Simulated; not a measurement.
**Question.** Write an input for a single-point calculation of TiTe with PBE (scalar-relativistic), a cutoff of 420 eV (density cutoff 4 times that), a Γ-centred 6×6×6 mesh and Gaussian smearing of 0.05 eV, with collinear spin, starting moments 2.00, 0.00 μB on the atoms in order. Forces, stress and eigenvalues are wanted, and also Löwdin populations. The structure:
```
Ti Te
1.0
     0.0000000000    3.2888180734    3.2888180734
     3.2888180734    0.0000000000    3.2888180734
     3.2888180734    3.2888180734    0.0000000000
Ti Te
1 1
Direct
  0.0000000000 0.0000000000 0.0000000000
  0.2500000000 0.2500000000 0.2500000000
```

**Answer.** 
```yaml
crystal:
  lattice:
    - [0.0, 3.2888180734, 3.2888180734]
    - [3.2888180734, 0.0, 3.2888180734]
    - [3.2888180734, 3.2888180734, 0.0]
  atoms:
    - { symbol: Ti, position: [0.0, 0.0, 0.0], spin: 2.0 }
    - { symbol: Te, position: [0.25, 0.25, 0.25] }
basis:
  ecutwfc: 420
  ecutrho_ratio: 4
kpoints:
  mp_grid: { grid: [6, 6, 6] }
hamiltonian:
  xc: pbe
scf:
  occupations: { method: gaussian, width: 0.05 }
output:
  forces: true
  stress: true
  eigenvalues: true
  populations: true
magnetization:
  spin_polarized: true
```

Launched as:
```sh
dft run input.yaml --threads 2 --pin off --max-ram 2662MiB --backend cpu --events-out ev --progress --plain --runs-dir out
```

Run as written, it has 28 valence electrons, 1411 plane waves at Γ, 24 symmetry operations and 16 irreducible k-points; it took 12 SCF iterations in all. Run time: 3.8 s on 2 threads of Arm Neoverse V2 (shared host), peak memory 0.36 GiB.

The start was a prototype's sites filled with these elements. The Crystallography Open Database lists the compound in space group P63/mmc, so this is a trial structure.
